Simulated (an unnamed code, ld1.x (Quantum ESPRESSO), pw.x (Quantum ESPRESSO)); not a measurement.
**What a changed setting does to a pw.x run (fcc Si)**

Potential: norm-conserving RRKJ (Kleinman–Bylander form), ld1.x (Quantum ESPRESSO) 7.5, LDA (PW92); core [Ne], reference 3s2 3p2; waves: 3p (bound): rc 1.64 bohr; 3d channel at 0.2 Ry: rc 1.78 bohr; 3s (bound): rc 1.42 bohr; local part: the s channel; core correction: none; rho0 0.01.

The reference run (k-mesh 15³, cutoffs 85/340 Ry, Fermi–Dirac 0.01 Ry, mixing_beta 0.4, conv_thr 1e-9, no spin) gives -0.31 GPa at 13.850 Å³/atom, where all-electron LAPW gives 0.45 GPa. This run, with its own iteration cap, changes diagonalization to paro.

```
&control
  calculation='scf', prefix='x', pseudo_dir='./', outdir='./tmp', tstress=.true., disk_io='none'
/
&system
  ibrav=0, nat=1, ntyp=1, ecutwfc=85, ecutrho=340, nbnd=9,
  occupations='smearing', smearing='fd', degauss=0.01
/
&electrons
  conv_thr=1e-09, mixing_beta=0.4, electron_maxstep=70, diagonalization='paro'
/
ATOMIC_SPECIES
Si 1.0 Si.UPF
CELL_PARAMETERS angstrom
  0.00000000 1.90607474 1.90607474
  1.90607474 0.00000000 1.90607474
  1.90607474 1.90607474 0.00000000
ATOMIC_POSITIONS crystal
Si 0.0000 0.0000 0.0000
K_POINTS automatic
15 15 15 0 0 0
```

```bash
pw.x < Si.scf.in > Si.scf.out
```

How does the run end?

It converges in 5 iterations; the free energy moves by +0.0 meV/atom and the pressure by +0.00 GPa. The result is that of the reference run.

```
Message from routine setup:
     using ibrav=0 with symmetry is DISCOURAGED, use correct ibrav instead
     lattice parameter (alat)  =       5.0939  a.u.
     unit-cell volume          =      93.4644 (a.u.)^3
     number of electrons       =         4.00
     number of Kohn-Sham states=            9
     kinetic-energy cutoff     =      85.0000  Ry
     charge density cutoff     =     340.0000  Ry
     scf convergence threshold =      1.0E-09
     Exchange-correlation= PW
     number of k points=   120  Fermi-Dirac smearing, width (Ry)=  0.0100
     iteration #  1     ecut=    85.00 Ry     beta= 0.40
     total energy              =      -7.90870343 Ry
     estimated scf accuracy    <       0.00409565 Ry
     iteration #  2     ecut=    85.00 Ry     beta= 0.40
     total energy              =      -7.90831650 Ry
     estimated scf accuracy    <       0.00127197 Ry
     iteration #  3     ecut=    85.00 Ry     beta= 0.40
     total energy              =      -7.90836098 Ry
     estimated scf accuracy    <       0.00000306 Ry
     iteration #  4     ecut=    85.00 Ry     beta= 0.40
     total energy              =      -7.90836150 Ry
     estimated scf accuracy    <       0.00000001 Ry
     iteration #  5     ecut=    85.00 Ry     beta= 0.40
     the Fermi energy is    11.1220 ev
!    total energy              =      -7.90836150 Ry
     estimated scf accuracy    <          6.6E-10 Ry
     smearing contrib. (-TS)   =      -0.00196676 Ry
     The total energy is F=E-TS. E is the sum of the following terms:
     one-electron contribution =       4.71830499 Ry
     hartree contribution      =       0.02817986 Ry
     xc contribution           =      -2.46983914 Ry
     ewald contribution        =     -10.18304046 Ry
     convergence has been achieved in   5 iterations
          total   stress  (Ry/bohr**3)                   (kbar)     P=       -3.10
     Message from routine punch:
     Nothing written, as per user request (disk_io='none')
```

The run took about 18 s on one core of a shared host (Neoverse-V1, 32 threads, 247 GiB, load 23).
